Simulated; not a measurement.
## Ga2PN (ordering on wurtzite): the band gap by level of theory

All numbers come from an electronic-structure code. The calculation is non-magnetic, and the structure need not be a phase that has been made.

The cell is an ordered 4-atom cell of Ga2PN on the wurtzite lattice (P3m1); cell and atoms were relaxed with r2SCAN. It is trigonal, P3m1 (No. 156); a = 3.514 Å, c = 5.837 Å in the conventional setting, 15.60 Å³ an atom. N has 4 Ga at 1.96–2.10 Å; P has 4 Ga at 2.25–2.35 Å; Ga has 1 N at 1.96 Å and 3 P at 2.25 Å; Ga has 3 N at 2.10 Å and 1 P at 2.35 Å.

```
N P Ga
1.0
     3.51365    0.00000    0.00000
    -1.75682    3.04291    0.00000
     0.00000    0.00000    5.83686
N P Ga
1 1 2
Direct
  0.66667 0.33333 0.99847
  0.33333 0.66667 0.49583
  0.66667 0.33333 0.66322
  0.33333 0.66667 0.09248
```

Gaps on the r2SCAN cell, each the least over its mesh and the special points:
```
  level   k mesh             gap (eV)  kind  edges  least direct gap (eV)
    PBE  12×12×4  none (overlap 0.25)     –      –                      –
PBE+SOC  12×12×4  none (overlap 0.23)     –      –                      –
 r2SCAN  12×12×4  none (overlap 0.17)     –      –                      –
```
All runs use a smearing of 0.02 eV.
Wave cutoffs: 420 eV, 500 eV (r2SCAN).
Points off the special ones are mesh points or PBE's searched band edges, reused at the other levels.

With r2SCAN the bands overlap by 0.17 eV (counted from 1, band 18 peaks at Γ and band 19 bottoms out at Γ–M (0.17 of the way from Γ)): no gap. PBE+SOC gives no gap: the lowest nominally empty band dips 0.23 eV below the top of the last filled one (its bottom at K–Γ (0.80 of the way from K), the top at Γ), so the cell is a metal or semimetal at this level.

No level opens a gap, but no hybrid is among them, and semilocal functionals can close a real gap.

Only the levels marked +SOC include spin-orbit coupling.

Cost: 5 timed runs behind this (inputs of 4 atoms) took 8.7 to 66 s of wall time each (median 42 s), on 2 threads (processor not recorded). For example: PBE band structure, 8.7 s; r2SCAN single point, 15 s; PBE relaxation, 53 s; r2SCAN relaxation, 66 s. Launch command: `dft run input.yaml --threads 2 --pin off --max-ram 2211MiB --backend cpu --events-out ev --progress --plain --runs-dir out`. Each time covers all that its run computed. The program was a development build.
